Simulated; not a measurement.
**What a trial cell of CaSn₂Ir relaxes into**

The calculation used an electronic-structure code, DFT PBE, scalar-relativistic, plane waves, PAW.

CaSn₂Ir was placed on the sites of a reported LiRhO2 cell (R-3m, No. 166), with Ca in place of Li, Ir in place of Rh, Sn in place of O, at a guessed volume.

Input of the last, converged step (default PAW datasets):

```yaml
crystal:
  lattice:
    - [2.2265303033, 1.28548787, 5.6134436278]
    - [-2.2265303033, 1.28548787, 5.6134436278]
    - [0.0, -2.5709757399, 5.6134436278]
  atoms:
    - { symbol: Ca, position: [0.5, 0.5, 0.5] }
    - { symbol: Sn, position: [0.2774989311, 0.2774989311, 0.2774989311] }
    - { symbol: Sn, position: [0.7225010689, 0.7225010689, 0.7225010689] }
    - { symbol: Ir, position: [0.0, 0.0, 0.0] }
basis:
  ecutwfc: 420
kpoints:
  mp_grid: { grid: [12, 12, 12] }
hamiltonian:
  xc: pbe
scf:
  occupations: { method: gaussian, width: 0.1 }
output:
  forces: true
  stress: true
  eigenvalues: true
relax:
  adjacent_minimum: "off"
  f_tol: 0.01
  max_steps: 80
  cell: { stress_tol: 0.05 }
```

Launched as:

```bash
dft run input.yaml --threads 1 --pin off --max-ram 2560MiB --backend cpu --events-out ev --progress --plain --runs-dir out
```

The run took 2.4 min on 1 thread of Arm Neoverse V1, with other jobs on the host, peak memory 0.74 GiB.

The program printed at the end:

```
SCF converged after 7 iterations
Free energy (F): -25802.180189 eV
Harris-Foulkes:  -25802.180189 eV  (|F-HF|=3.64e-12)
Internal energy: -25802.165730 eV  (E = F + TS)
E sigma→0 (E₀):  -25802.172960 eV
Entropy (-TS):   -0.014459 eV (-3.615 meV/atom)
Fermi energy:    11.781332 eV
--- Per-component energies (eV) ---
  E_band       = -526.902334
  E_kinetic    = 1278.374755
  E_local      = -4665.557272  (includes V_loc(G=0)·N_el)
  E_nonlocal   = 73.715907
  E_hartree    = 2232.401907
  E_xc         = -1170.097747
  E_vxc        = -663.530568  (∫ρ·V_xc dr)
  E_paw        = -18359.232580  (= ΣΔE_a)
  E_vpaw       = -1014.709021  (= ΣTr[D̂ρ^β])
  E_aug_tail   = 0.000056  (compensation charges beyond the density's cutoff)
  E_ewald      = -5191.770755
  E_smearing   = -0.014459  (= −TS)
  E_closure    =  0.000000  (closes the sum)
  Σ components = -25802.180189   (vs F -25802.180189, Δ=0.00e0)
--- Forces (eV/Å), atoms counted from 1 ---
  atom   1  Ca     0.00000000     0.00000000     0.00000000
  atom   2  Sn     0.00000000     0.00000000     0.00123280
  atom   3  Sn     0.00000000     0.00000000    -0.00123280
  atom   4  Ir     0.00000000     0.00000000     0.00000000
  max |Σ_I F_I| component: 2.17e-19 eV/Å
--- Stress (GPa, compression-positive) ---
       -0.007086       0.000000       0.000000
        0.000000      -0.007086       0.000000
        0.000000       0.000000       0.029277
  P = ⅓ Tr σ = 0.0050 GPa (0.050 kbar)
--- Relaxed structure (3 steps of the walk, 2 accepted, 1 SCFs on fresh bases) ---
  F+E_penalty+E_count = -25802.18018938 eV   max|allowed force component| = 1.233e-3 eV/Å   (the final SCF, on the basis selected at the relaxed cell)
  cell:  # Å, volume = 96.4987 Å³
    - [2.226720, 1.285597, 5.618229]
    - [-2.226720, 1.285597, 5.618229]
    - [0.000000, -2.571195, 5.618229]
  atoms:
    - { symbol: Ca, position: [0.500000, 0.500000, 0.500000] }
    - { symbol: Sn, position: [0.277340, 0.277340, 0.277340] }
    - { symbol: Sn, position: [0.722660, 0.722660, 0.722660] }
    - { symbol: Ir, position: [0.000000, 0.000000, 0.000000] }
```

Total energies depend on the potentials used, so only differences within one code and one set of settings carry meaning.

The result has space group R-3m (No. 166). Around Ca lie 6 Sn at 3.18 Å; Sn has 3 Ir at 2.74 Å, 3 Ca at 3.18 Å and 3 Sn at 3.19 Å; around Ir lie 6 Sn at 2.74 Å.

Against the elements it lies at -0.39 eV/atom. Formation energies are uncorrected and refer to the elements' standard structures at the same level.

For metals, differences of a few meV/atom aren't resolved. Spin–orbit coupling is left out.

Symmetry constrained the relaxation, so the result can be a saddle point.